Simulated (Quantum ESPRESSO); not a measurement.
A run of Quantum ESPRESSO 7.5 is set up as follows.

File pw.in:

```
&CONTROL
  calculation = 'vc-relax'
  prefix = 'pwscf'
  outdir = './tmp'
  pseudo_dir = './pseudo'
  tprnfor = .true.
  tstress = .true.
  disk_io = 'low'
  nstep = 40
  forc_conv_thr = 0.0004
  etot_conv_thr = 1d-05
/
&SYSTEM
  ibrav = 0
  A = 3.11911
  nat = 2
  ntyp = 2
  ecutwfc = 55
  ecutrho = 440
  nbnd = 9
  occupations = 'smearing'
  smearing = 'fd'
  degauss = 0.00367493
/
&ELECTRONS
  conv_thr = 4d-10
  electron_maxstep = 120
  mixing_beta = 0.5
/
&IONS
  ion_dynamics = 'bfgs'
/
&CELL
  cell_dynamics = 'bfgs'
  press = 0
  press_conv_thr = 0.3
/
ATOMIC_SPECIES
Al    26.9815 Al.pbe-n-kjpaw_psl.1.0.0.UPF
P     30.9738 P.pbe-n-rrkjus_psl.1.0.0.UPF
CELL_PARAMETERS alat
   1.0000000000    0.0000000000    0.0000000000
   0.0000000000    1.0000000000    0.0000000000
   0.0000000000    0.0000000000    1.0000000000
ATOMIC_POSITIONS alat
Al     0.0000000000    0.0000000000    0.0000000000
P      0.5000000000    0.5000000000    0.5000000000
K_POINTS automatic
9 9 9 0 0 0
```

Potentials or basis: SSSP 1.3 efficiency PBE.

Command:

```bash
$ OMP_NUM_THREADS=1 pw.x -in pw.in > pw.out
```

Question: Estimate the band gap on the k mesh.

Answer: None (metal or under the smearing width).

Question: Predict the relaxed volume.

Answer: 15.21 Å³/atom.

Final structure:
```
Al P
1.0
     3.12182    0.00000    0.00000
     0.00000    3.12182    0.00000
     0.00000    0.00000    3.12182
Al P
1 1
Direct
  0.00000 0.00000 0.00000
  0.50000 0.50000 0.50000
```

Cost: the PBE cell relaxation behind this (2 atoms in its input) took 32 s of wall time on one thread of Intel Xeon 6975P-C (Granite Rapids). The host was shared with other jobs.
